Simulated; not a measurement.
# TiO$_{2}$: one input, then a changed one

The structure comes from a relaxation in the same program, started in the CdI2 type, and has space group P-3m1. Whether it is a known phase or the ground state wasn't checked.

First run: DFT, PBE, all-electron LAPW, scalar-relativistic.

Command: `dft run input.yaml --threads 1 --pin off --max-ram 3072MiB --backend cpu --events-out ev --progress --plain --runs-dir out` The run took 75 s on 1 thread of Intel(R) Xeon(R) Platinum 8259CL CPU @ 2.50GHz (Skylake/Cascade Lake), with other jobs on the host, peak memory 0.72 GiB.

```yaml
crystal:
  lattice:
    - [2.9893869978, 0.0, 0.0]
    - [-1.494693499, 2.5888850819, 0.0]
    - [0.0, 0.0, 5.493151158]
  atoms:
    - { symbol: Ti, position: [0.0, 0.0, 0.0] }
    - { symbol: O, position: [0.3333333333, 0.6666666667, 0.1756580322] }
    - { symbol: O, position: [0.6666666667, 0.3333333333, 0.8243419678] }
kpoints:
  mp_grid: { grid: [13, 13, 7] }
  band_path:
    path:
      - [0.0, 0.0, 0.0]
      - [0.5, 0.0, 0.0]
      - [0.3333333333, 0.3333333333, 0.0]
      - [0.0, 0.0, 0.0]
      - [0.0, 0.0, 0.5]
      - [0.5, 0.0, 0.5]
      - [0.3333333333, 0.3333333333, 0.5]
      - [0.0, 0.0, 0.5]
      - [0.5, 0.0, 0.5]
    npoints: 14
scf:
  occupations: { method: fermi_dirac, width: 0.05 }
hamiltonian:
  xc: pbe
  pseudopotentials: { kind: all_electron, lapw: { basis_error: 0.001 } }
output:
  forces: true
  stress: true
  eigenvalues: true
  populations: true
  dos: { projected: true, de: 0.2, e_range: [-14, 8] }
```

Result: converged; pressure 0.04 GPa; gap on the k mesh 2.65 eV (the mesh can miss the band edges); 10 SCF iterations.

The input is then changed:

```diff
@@ -9,5 +9,5 @@
     - { symbol: O, position: [0.6666666667, 0.3333333333, 0.8243419678] }
 kpoints:
-  mp_grid: { grid: [13, 13, 7] }
+  mp_grid: { grid: [4, 4, 2] }
   band_path:
     path:
@@ -23,5 +23,6 @@
     npoints: 14
 scf:
-  occupations: { method: fermi_dirac, width: 0.05 }
+  occupations: { method: fermi_dirac, width: 0.001 }
+  lower_state_search: standard
 hamiltonian:
   xc: pbe
@@ -32,4 +33,3 @@
   eigenvalues: true
   populations: true
-  dos: { projected: true, de: 0.2, e_range: [-14, 8] }
```

What does the second run give?

It converged; energy at zero smearing +8.1 meV/atom from the first run; pressure 0.17 GPa; largest force 0.011 eV/Å; gap on the k mesh 2.67 eV; 10 SCF iterations.
